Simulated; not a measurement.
The system is CrCuSe2.

```
Cu Cr Se
1.0
     1.87244    1.08105    6.79767
    -1.87244    1.08105    6.79767
     0.00000   -2.16211    6.79767
Cu Cr Se
1 1 2
Direct
  0.50000 0.50000 0.50000
  0.00000 0.00000 0.00000
  0.26670 0.26670 0.26670
  0.73330 0.73330 0.73330
```

The cell comes from a database or a generator and needn't be the stable form of this composition.

Program: an electronic-structure code. Alike in all runs: task single point; potentials or basis all-electron LAPW, scalar-relativistic; cell as given; k mesh 6 × 6 × 6; cutoff (eV) 253; smearing gaussian 0.05 eV; basis error allowed 0.002 eV/atom. Hardware: 4 threads of Intel(R) Xeon(R) Processor @ 2.50GHz (Skylake/Cascade Lake), on a shared host.

Order these runs on this cell by their wall time, lowest first.
A. level LDA+U; spin collinear, ferromagnetic start; U Cr d U = 7 eV, Cu d U = 7 eV
B. level PBE; spin collinear, ferrimagnetic start
C. level PBE; spin collinear, ferromagnetic start; fixed moment (μB) 2.0

B (46 s), C (160 s), A (490 s).

Caveats: the k mesh is thin for a metal, which can move the energy by tens of meV per atom (some runs); the magnetic state may not be the lowest (some runs); U is the effective U less J, on atomic orbitals that reach past the spheres (some runs); the total moment is fixed, so each spin has its own Fermi level (some runs).
